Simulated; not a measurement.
All numbers below come from DFT PBE, scalar-relativistic, plane waves, PAW. Several structures of HfNb3F were relaxed, and the powder pattern of one of them was computed from 10° to 70° in 2θ (λ = 1.5406 Å; lines under 1 % are left out).

Cu Kα1 powder pattern (kinematic, no thermal factors).
```json
{"2θ (°)": "13.98", "relative intensity": "88"}
{"2θ (°)": "19.90", "relative intensity": "98"}
{"2θ (°)": "24.41", "relative intensity": "14"}
{"2θ (°)": "28.18", "relative intensity": "2"}
{"2θ (°)": "28.29", "relative intensity": "7"}
{"2θ (°)": "31.69", "relative intensity": "37"}
{"2θ (°)": "34.74", "relative intensity": "66"}
{"2θ (°)": "40.36", "relative intensity": "100"}
{"2θ (°)": "40.44", "relative intensity": "59"}
{"2θ (°)": "42.84", "relative intensity": "6"}
{"2θ (°)": "42.99", "relative intensity": "21"}
{"2θ (°)": "45.47", "relative intensity": "24"}
{"2θ (°)": "47.66", "relative intensity": "2"}
{"2θ (°)": "47.80", "relative intensity": "5"}
{"2θ (°)": "50.02", "relative intensity": "2"}
{"2θ (°)": "52.14", "relative intensity": "8"}
{"2θ (°)": "54.35", "relative intensity": "36"}
{"2θ (°)": "58.28", "relative intensity": "9"}
{"2θ (°)": "58.52", "relative intensity": "20"}
{"2θ (°)": "60.38", "relative intensity": "9"}
{"2θ (°)": "60.49", "relative intensity": "7"}
{"2θ (°)": "62.22", "relative intensity": "10"}
{"2θ (°)": "62.46", "relative intensity": "5"}
{"2θ (°)": "64.24", "relative intensity": "2"}
{"2θ (°)": "64.36", "relative intensity": "1"}
{"2θ (°)": "66.03", "relative intensity": "2"}
{"2θ (°)": "66.20", "relative intensity": "1"}
{"2θ (°)": "66.25", "relative intensity": "1"}
{"2θ (°)": "68.10", "relative intensity": "8"}
{"2θ (°)": "69.89", "relative intensity": "8"}
```

Question: Which structure gives it?
1.

```
Hf Nb F
1.0
     4.41227    0.00000    0.00000
     0.00000    4.41227    0.00000
     0.00000    0.00000    4.41227
Hf Nb F
1 3 1
Direct
  0.00000 0.00000 0.00000
  0.00000 0.50000 0.50000
  0.50000 0.00000 0.50000
  0.50000 0.50000 0.00000
  0.50000 0.50000 0.50000
```

2.

```
Hf Nb F
1.0
     4.45724    0.00000    0.00000
     0.00000    4.45724    0.00000
     0.00000    0.00000    6.32767
Hf Nb F
1 3 1
Direct
  0.50000 0.50000 0.54584
  0.50000 0.50000 0.05158
  0.50000 0.00000 0.28052
  0.00000 0.50000 0.28052
  0.00000 0.00000 0.26594
```

3.

```
Hf Nb F
1.0
     3.46132    0.00000    0.00000
    -1.73066    2.99759    0.00000
     0.00000    0.00000    9.47687
Hf Nb F
1 3 1
Direct
  0.00000 0.00000 0.00000
  0.33333 0.66667 0.76522
  0.33333 0.66667 0.23478
  0.33333 0.66667 0.50000
  0.00000 0.00000 0.50000
```

Answer: 2. Its strongest line, at 2θ = 40.36°, has d = λ/(2 sin θ) = 2.233 Å and is the (1 1 2) reflection of the conventional P4mm cell with a = 4.457 Å, c = 6.328 Å. The others have their strongest lines at 35.2° (1); 35.4° (3).

The cells needn't be stable.
